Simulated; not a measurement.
**What a change of settings does to a run on CuO**

The cell was built from the zincblende type and relaxed in the same program; it needn't be a known or the stable phase. The listed cell was then made from it by scaling, straining or moving an atom.

First run: DFT, PBE, all-electron LAPW, scalar-relativistic.

Command: `dft run input.yaml --threads 1 --pin off --max-ram 2048MiB --backend cpu --events-out ev --progress --plain --runs-dir out` The run took 43 s on 1 thread of AMD EPYC 7R43 64-Core Processor (Zen 3) (shared host), peak memory 0.5 GiB.

```yaml
crystal:
  lattice:
    - [0.0, 2.2841972845, 2.2841972845]
    - [2.2841972845, 0.0, 2.2841972845]
    - [2.2841972845, 2.2841972845, 0.0]
  atoms:
    - { symbol: Cu, position: [0.0, 0.0, 0.0] }
    - { symbol: O, position: [0.25, 0.25, 0.25] }
kpoints:
  mp_grid: { grid: [16, 16, 16] }
scf:
  occupations: { method: fermi_dirac, width: 0.05 }
hamiltonian:
  xc: pbe
  pseudopotentials: { kind: all_electron, lapw: { basis_error: 0.001 } }
output:
  forces: true
  stress: true
  eigenvalues: true
```

Result: converged; pressure -3.74 GPa; 8 SCF iterations.

A second run of a changed input logged this at its end:

```
Error: YAML parse error: error: line 22 column 19: invalid boolean (strict mode expects true/false)
  --> <input>:22:19
   |
20 |   eigenvalues: true
21 | magnetization:
22 |   spin_polarized: "yes please"
   |                   ^ invalid boolean (strict mode expects true/false)
```

What was wrong with the input?

A value of the wrong type, by this change (others could give a like log):
```diff
@@ -11,4 +11,5 @@
 scf:
   occupations: { method: fermi_dirac, width: 0.05 }
+  max_iter: 100
 hamiltonian:
   xc: pbe
@@ -18,3 +19,5 @@
   stress: true
   eigenvalues: true
+magnetization:
+  spin_polarized: "yes please"
```
